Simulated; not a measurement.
## What settings do to one calculation: O started on a F site next to a F vacancy in cubic perovskite LiBaF3, 39 atoms, charge 0

unnamed code (PAW, plane waves), atoms fixed. The base input:

```yaml
crystal:
  lattice:
    - [7.917162, 0.000000, 0.000000]
    - [0.000000, 7.917162, 0.000000]
    - [0.000000, 0.000000, 7.917162]
  atoms:
    - { symbol: Ba, position: [0.996847, 0.000773, 0.999256] }
    - { symbol: Ba, position: [0.000332, 0.005540, 0.503828] }
    - { symbol: Ba, position: [0.002435, 0.498168, 0.996567] }
    - { symbol: Ba, position: [0.996426, 0.502526, 0.494758] }
    - { symbol: Ba, position: [0.500208, 0.005720, 0.000280] }
    - { symbol: Ba, position: [0.503468, 0.999334, 0.500086] }
    - { symbol: Ba, position: [0.498816, 0.500387, 0.002265] }
    - { symbol: Ba, position: [0.499590, 0.500119, 0.495635] }
    - { symbol: Li, position: [0.249698, 0.249284, 0.253856] }
    - { symbol: Li, position: [0.254325, 0.253608, 0.751732] }
    - { symbol: Li, position: [0.251634, 0.747380, 0.247182] }
    - { symbol: Li, position: [0.249896, 0.749570, 0.743317] }
    - { symbol: Li, position: [0.752167, 0.250777, 0.248888] }
    - { symbol: Li, position: [0.747373, 0.251073, 0.751175] }
    - { symbol: Li, position: [0.750527, 0.748580, 0.245806] }
    - { symbol: Li, position: [0.751396, 0.742712, 0.751624] }
    - { symbol: F, position: [0.246070, 0.249669, 0.001399] }
    - { symbol: F, position: [0.249813, 0.749656, 0.002370] }
    - { symbol: F, position: [0.252665, 0.749689, 0.498387] }
    - { symbol: F, position: [0.749569, 0.248458, 0.999969] }
    - { symbol: F, position: [0.750733, 0.250882, 0.500727] }
    - { symbol: F, position: [0.746151, 0.754664, 0.001730] }
    - { symbol: F, position: [0.748444, 0.750192, 0.500419] }
    - { symbol: F, position: [0.003496, 0.252468, 0.752953] }
    - { symbol: F, position: [0.001230, 0.748408, 0.255662] }
    - { symbol: F, position: [0.996082, 0.750535, 0.750450] }
    - { symbol: F, position: [0.500849, 0.254122, 0.251906] }
    - { symbol: F, position: [0.497578, 0.247386, 0.751587] }
    - { symbol: F, position: [0.496913, 0.748934, 0.252071] }
    - { symbol: F, position: [0.507568, 0.749525, 0.752453] }
    - { symbol: F, position: [0.248450, 0.999435, 0.245878] }
    - { symbol: F, position: [0.249542, 0.996736, 0.752772] }
    - { symbol: F, position: [0.252929, 0.500214, 0.250404] }
    - { symbol: F, position: [0.254173, 0.500657, 0.757119] }
    - { symbol: F, position: [0.749132, 0.001245, 0.254845] }
    - { symbol: F, position: [0.751000, 0.000656, 0.750493] }
    - { symbol: F, position: [0.755541, 0.499399, 0.251511] }
    - { symbol: F, position: [0.749418, 0.502970, 0.750152] }
    - { symbol: O, position: [0.255893, 0.250081, 0.498976] }
  symmetry: { detect: false }
kpoints:
  mp_grid: { grid: [1, 1, 1], shift: [0.25, 0.25, 0.25] }
hamiltonian:
  xc: pbesol
scf:
  occupations: { method: fermi_dirac, width: 0.01 }
output:
  forces: true
  eigenvalues: true
  stress: true
  populations: true
  eigenstates: { kpoints: [[0.25, 0.25, 0.25]], e_range: [-6.0, 6.0], localisation: true }
```

Command:

```sh
dft run in.yaml --threads 8 --pin off --max-ram 13300MiB --runs-dir r --events-out ev --progress --plain
```

It converged in 9 iterations and 7.9 s of wall time on 8 threads of a Neoverse-V1 processor, on a host shared with other runs; peak host memory 0.94 GiB; largest force component 1.34 eV/Å, pressure -0.21 GPa. The cutoff was the default, 420 eV. The base isn't a converged reference: it has few k points, and its atoms are unrelaxed. Each run below changes the keys shown and caps the iterations.

```tsv
run	changed	ending	iterations	free energy less the base (meV per atom)	rms change of forces (eV/Å)	change of pressure (GPa)	wall time (s, shared host)
1	mixing beta 0.01, xc r2scan, max_iter 50	converged	13	other zero	0.049	1.45	12 CPU
2	mixing algorithm anderson, max_iter 4	not converged	–	–	–	–	–
3	n_extra_bands 60, width 0.1 eV, max_iter 50	converged	8	0.0	0.000	0.00	4.9 CPU
4	max_iter 70, k points the Γ point alone, total_charge 1	converged	24	other zero	0.515	2.63	3.2 CPU
5	mixing beta 0.2, max_iter 100	converged	11	0.0	0.000	0.00	3.4 CPU
6	xc revpbe, max_iter 60	converged	9	other zero	0.055	7.47	3.1 CPU
7	width 1.0 eV, xc pbe0, max_iter 60	converged	27	other zero	0.187	2.57	93 CPU
8	n_extra_bands 1, accuracy high, max_iter 70	converged	13	0.0	0.000	0.00	3.7 CPU
9	initial_magnetization 2, max_iter 50	converged	17	0.0	0.000	0.00	13 CPU
10	max_iter 4, k points a 3×3×3 mesh centred on Γ	not converged	–	–	–	–	–
```

«Other zero»: another functional, charge or dispersion term moves the zero of energy, so the difference says nothing of accuracy.

Runs with exact exchange count the iterations of all their loops.

Q: Which changes leave the result alone, and which of the same physical model moves the forces most?

A: The forces move by under 0.002 eV/Å in runs 3, 5, 8, 9. Among the runs with the same functional, charge and dispersion term, none moves them by over 0.01 eV/Å.

Q: Why did some runs give no result?

A: - run 2: did not converge after 4 iterations: dr2 = 6.49e-3 (threshold 1.00e-7), under the density mixer `anderson`;
- run 10: did not converge after 4 iterations: dr2 = 5.82e-4 (threshold 1.00e-7), under the density mixer `msr1`, which `scf.mixing.algorithm: auto` chose by the deck's other keys (type `scf.mixing.algorithm: msr1` to keep it);
